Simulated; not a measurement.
All numbers below come from DFT PBE, scalar-relativistic, plane waves, PAW. All cells share a 420 eV cutoff and Γ-centred k meshes spaced at most about 0.3 Å⁻¹ (2π included). No spin polarisation in the final relaxations.

Temperature and zero-point effects are left out.

Compare these two cells of BeZn2Se3, each relaxed at this level.

A.

```cif
data_structure
_symmetry_space_group_name_H-M 'I-4m2'
_symmetry_Int_Tables_number 119
_cell_length_a 3.9052
_cell_length_b 3.9052
_cell_length_c 16.8097
_cell_angle_alpha 90.000
_cell_angle_beta 90.000
_cell_angle_gamma 90.000
_cell_volume 256.36
loop_
_atom_site_label
_atom_site_type_symbol
_atom_site_symmetry_multiplicity
_atom_site_Wyckoff_symbol
_atom_site_fract_x
_atom_site_fract_y
_atom_site_fract_z
_atom_site_occupancy
Be1 Be 2 b 0.50000 0.50000 0.00000 1
Zn1 Zn 4 e 0.50000 0.50000 0.33864 1
Se1 Se 4 f 0.50000 0.00000 0.42810 1
Se2 Se 2 c 0.00000 0.50000 0.25000 1
```

B.

```cif
data_structure
_symmetry_space_group_name_H-M 'P6_3mc'
_symmetry_Int_Tables_number 186
_cell_length_a 3.9151
_cell_length_b 3.9151
_cell_length_c 19.4114
_cell_angle_alpha 90.000
_cell_angle_beta 90.000
_cell_angle_gamma 120.000
_cell_volume 257.67
loop_
_atom_site_label
_atom_site_type_symbol
_atom_site_symmetry_multiplicity
_atom_site_Wyckoff_symbol
_atom_site_fract_x
_atom_site_fract_y
_atom_site_fract_z
_atom_site_occupancy
Be1 Be 2 b 0.33333 0.66667 0.00058 1
Zn1 Zn 2 b 0.33333 0.66667 0.33830 1
Zn2 Zn 2 b 0.33333 0.66667 0.66369 1
Se1 Se 2 b 0.33333 0.66667 0.11609 1
Se2 Se 2 b 0.33333 0.66667 0.46577 1
Se3 Se 2 b 0.33333 0.66667 0.79057 1
```

Problem. Which is lower in energy, and by how much?

Solution. A is lower, by 19 meV/atom. A has Be and Zn ordered on zinc blende sites, space group I-4m2 (No. 119), 21.4 Å³/atom and a gap of 1.83 eV on its mesh; B has Be and Zn ordered on wurtzite sites, space group P6_3mc (No. 186), 21.5 Å³/atom and a gap of 1.76 eV. Counting Se atoms around Be and Zn (those within 1.25 times the shortest such distance or 1.15 times the sum of covalent radii), A and B both have Be 4, Zn 4. Both come from invented guesses.

Kohn–Sham gaps at this level usually fall short of measured ones. With atoms moved at random, I-4m2 came back. Other cells relaxed within their symmetry can be saddle points.

Timing: of two of the runs behind this (PBE cell relaxation; inputs of 6 to 12 atoms), the shorter needed 3 min of wall time and the longer 5.5 min, on one thread of Arm Neoverse V2. Launch command: `dft run input.yaml --threads 1 --pin off --max-ram 2560MiB --backend cpu --events-out ev --progress --plain --runs-dir out`. The hosts were shared with other jobs. The program was a development build.
